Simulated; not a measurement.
Input and command of a plane-wave DFT calculation:

```yaml
crystal:
  lattice:
    - [2.8315977397, 1.6348237172, 4.7652500511]
    - [-2.8315977397, 1.6348237172, 4.7652500511]
    - [0.0, -3.2696474344, 4.7652500511]
  atoms:
    - { symbol: Nb, position: [0.5, 0.5, 0.5] }
    - { symbol: Nb, position: [0.0, 0.0, 0.0] }
    - { symbol: Si, position: [0.1775, 0.3225, 0.75] }
    - { symbol: Si, position: [0.75, 0.1775, 0.3225] }
    - { symbol: Si, position: [0.3225, 0.75, 0.1775] }
    - { symbol: Si, position: [0.8225, 0.6775, 0.25] }
    - { symbol: Si, position: [0.25, 0.8225, 0.6775] }
    - { symbol: Si, position: [0.6775, 0.25, 0.8225] }
basis:
  ecutwfc: 420
kpoints:
  mp_grid: { grid: [6, 6, 6] }
hamiltonian:
  xc: pbe
scf:
  occupations: { method: gaussian, width: 0.1 }
  lower_state_search: "off"
output:
  forces: true
  stress: true
  eigenvalues: true
```

```bash
dft run input.yaml --threads 1 --pin off --max-ram 2560MiB --backend cpu --events-out ev --progress --plain --runs-dir out
```

Processor: Intel(R) Xeon(R) Platinum 8488C (Sapphire Rapids), 1 thread, on a host shared with other jobs.

Q: How long does it run, and how much memory does it take?

A: About 8.8 s on 1 thread of Intel(R) Xeon(R) Platinum 8488C (Sapphire Rapids), with other jobs on the host, peak memory 0.47 GiB. It solves 33 bands at 32 k points (the mesh reduced by the symmetry that the task leaves, which can be less than the crystal's) with about 2631 plane waves, in 8 SCF iterations.
